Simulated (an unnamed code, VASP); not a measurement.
# Pt: VASP beside the unnamed code

```
Pt
1.0
     2.30777    0.00000    0.00000
     0.00000    2.30777    0.00000
     0.00000    0.00000    2.30777
Pt
1
Direct
  0.00000 0.00000 0.00000
```

Change from the starting cell: volume scaled by 0.68, LAPW.

Alike in both runs: task single point; functional PBE; k mesh 16 × 16 × 16; occupations fermi-dirac, width 0.05 eV; no spin polarisation.

```csv
,VASP,unnamed code
version,VASP 6.6.1,unnamed code
potentials or method,"VASP PAW PBE potentials, release 64 (Pt), cutoff 520 eV","all-electron LAPW, scalar-relativistic"
```

```csv
,VASP,unnamed code,unnamed code less VASP
pressure (GPa),194.4,195.9,+1.55
```

The unnamed code ran all-electron here, so the differences hold the error of VASP's frozen core and of both bases.

Caveats: the cell as given lies far from equilibrium; so large a pressure means that the cell lies far from this level's equilibrium, or that cutoff or potentials fall short (VASP). The runs have no spin-orbit coupling, so splittings on Pt are missing.

Time and hardware:

|  | VASP | unnamed code |
| --- | --- | --- |
| wall time | not given | 29 s |
| run on | 1 core | 1 thread |
| processor | Intel Xeon 6975P-C (Granite Rapids) | Arm Neoverse V1 |
| launch command | `mpirun -np 1 vasp_std > vasp.out` | `dft run input.yaml --threads 1 --pin off --max-ram 2048MiB --backend cpu --events-out ev --progress --plain --runs-dir out` |

Each time is that of a single run on a shared host, so it is rough. A time includes anything else that the run computed. The unnamed code was a development build.
